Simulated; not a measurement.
A relaxed cell of Cs2Ta3S6 is given with its symmetry left out. The cell was found from a structure generator's guess, not taken from experiment.

The calculation used DFT PBE, scalar-relativistic, plane waves, PAW. Cutoff 420 eV, Γ-centred mesh, Gaussian smearing, no spin polarisation.

```xyz
11
Lattice="6.0206 0.0000 0.0000 -3.0103 5.2140 0.0000 0.0000 0.0000 8.5426" Properties=species:S:1:pos:R:3 pbc="T T T"
Cs    3.0103    1.7380    4.2713
Cs    0.0000    3.4760    4.2713
Ta    0.0000    3.4760    0.0000
Ta    0.0000    0.0000    0.0000
Ta    3.0103    1.7380    0.0000
S     4.0254    0.0000    1.5115
S     0.9976    1.7279    1.5115
S    -2.0127    3.4861    1.5115
S     1.9952    0.0000    7.0311
S    -0.9976    1.7279    7.0311
S     2.0127    3.4861    7.0311
```

Energies over the elements count from the elements' standard structures at the same level, with no fitted energy shifts.

Question: Find its symmetry and describe it.

Answer: P-31m (No. 162). Conventional cell: a = 6.021 Å, c = 8.543 Å. Around Cs lie 6 S at 3.42 Å, 3 Cs at 3.48 Å and 2 Ta at 4.27 Å; around Ta on a site of symmetry 32 lie 6 S at 2.52 Å, 6 Ta at 3.48 Å, 2 Cs at 4.27 Å and 6 S at 4.28 Å; Ta on a site of symmetry -3m is surrounded by 6 S at 2.50 Å; S is surrounded by 3 Ta at 2.50–2.52 Å and 2 Cs at 3.42 Å.

Question: What is its formation energy per atom?

Answer: −1.05 eV/atom. A negative formation energy is needed for stability but isn't enough: competing phases decide.

Question: Is it a metal?

Answer: Yes, bands cross the Fermi level on the 6×6×6 mesh.

The last run used a 6×6×6 mesh for its 11-atom cell and Gaussian smearing of 0.10 eV. Spin–orbit coupling, which can matter for Ta, is left out. An odd number of electrons in the primitive cell allows no gap without spin; a larger cell or a magnetic state could open one. The reference form of S is held partly by dispersion forces, which this level lacks. Symmetry constrained the relaxation, so the result can be a saddle point.

Wall-clock times with 11 atoms in the input, where recorded: PBE single point (3 runs), 5.6 to 35 s each; PBE cell relaxation (2 runs), 32 s to 2.4 min each. They ran on one thread of Arm Neoverse V1. Launch command: `dft run input.yaml --threads 1 --pin off --max-ram 2560MiB --backend cpu --events-out ev --progress --plain --runs-dir out`. The times give a sense of scale, and aren't a controlled comparison. The hosts were shared, and the program was a development build.
